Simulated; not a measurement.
A generator proposed this cell of Al3InSb4.

```
Al In Sb
1.0
     4.08459    0.00000    0.00000
     0.00000    4.08459    0.00000
     0.00000    0.00000   11.55297
Al In Sb
3 1 4
Direct
  0.00000 0.00000 0.00000
  0.50000 0.50000 0.25000
  0.50000 0.50000 0.75000
  0.00000 0.00000 0.50000
  0.50000 0.00000 0.12500
  0.00000 0.50000 0.37500
  0.50000 0.00000 0.62500
  0.00000 0.50000 0.87500
```

These are results of DFT PBE, scalar-relativistic, plane waves, PAW, not measurements. Settings: cutoff 420 eV, Γ-centred mesh 4×4×2 on the computed 8-atom cell, Gaussian smearing of 0.10 eV; no spin polarisation.

The zero of energy is the elements' standard structures at the same level; no fitted shifts are applied.

Q: How far from equilibrium is it?

A: The pressure is 23.9 GPa (the mean over three directions, positive in compression), the largest force is 2.33 eV/Å, and the energy is +0.34 eV/atom against the elements. The shortest distance is 2.50 Å.

Q: Is it a good guess?

A: A rough one: relaxing gains about 0.49 eV/atom in 12 ionic steps and ends at −0.150 eV/atom on the finer mesh. The symmetry stays P-4m2 (No. 115). The volume per atom grows by 31.2 %, from 24.1 to 31.6 Å³. The shortest distance goes from 2.50 Å (Al–Sb and In–Sb) to 2.70 Å (Al–Sb). Conventional cell: a = 4.473 Å, c = 12.641 Å. Around Al on a site of symmetry -4m2 lie 4 Sb at 2.71 Å; In has 4 Sb at 2.83 Å; Sb on its first site is surrounded by 4 Al at 2.71 Å; 2 more sites not described.

The last run used a 6×6×4 mesh (in the run's order of axes) for its 8-atom cell and Gaussian smearing of 0.02 eV. These runs have no spin–orbit coupling, which can matter for Sb. The relaxation can't lower the symmetry of the start, and the grade says only how near the guess is to its own end. A structure relaxed within its symmetry needn't be a true minimum.

Wall-clock times with 8 atoms in the input, where recorded: PBE single point, 8.4 s; PBE cell relaxation (2 runs), 72 s to 2.9 min each. They ran on one thread of Arm Neoverse V2. Launch command: `dft run input.yaml --threads 1 --pin off --max-ram 2560MiB --backend cpu --events-out ev --progress --plain --runs-dir out`. Each time covers all that its run computed. The hosts were shared with other jobs. The program was a development build.
